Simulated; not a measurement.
**RbCl: changes ranked by their effect on the gap on the k mesh**

```xyz
2
Lattice="0.0000 3.3490 3.3490 3.3490 0.0000 3.3490 3.3490 3.3490 0.0000" Properties=species:S:1:pos:R:3 pbc="T T T"
Rb    0.0000    0.0000    0.0000
Cl    3.3490    3.3490    3.3490
```

Atoms are numbered in the order listed.

Conventional cell: a = 6.698 Å, b = 6.698 Å, c = 6.698 Å, α = 90.00°, β = 90.00°, γ = 90.00°. Around Rb (atom 1) lie 6 Cl at 3.35 Å. Cl (atom 2) is surrounded by 6 Rb at 3.35 Å.

The cell was built from the rocksalt type and relaxed in the same program, and has space group Fm-3m; it needn't be a known or the stable phase.

Computed with DFT, PBE, all-electron LAPW, scalar-relativistic.

Numerical set-up: a Γ-centred 10×10×10 k mesh, Fermi–Dirac smearing of 0.05 eV, basis error target 1 meV/atom, no spin polarisation.

Semilocal functionals give too small gaps.

In this reference run the gap on the k mesh is 4.84 eV. Each change below is made alone, on the same k mesh, with fractional coordinates held unless an atom is moved; x, y and z are the Cartesian axes.

(1) Order the changes by the shift of the gap on the k mesh, most negative first.
A. volume scaled by 1.025
B. volume scaled by 1.05
C. functional lda
D. functional r2scan
E. spin-orbit coupling on
F. no relativity

## Answers

(1) C (-0.44 eV), B (-0.15 eV), A (-0.07 eV), E (-0.04 eV), F (+0.16 eV), D (+0.60 eV).

Run times: 7 timed runs behind this (inputs of 2 atoms) needed 6.5 to 72 s of wall time each (median 8.5 s), on one thread of Arm Neoverse V1 (where recorded). Some hosts were shared with other jobs. The program was a development build.
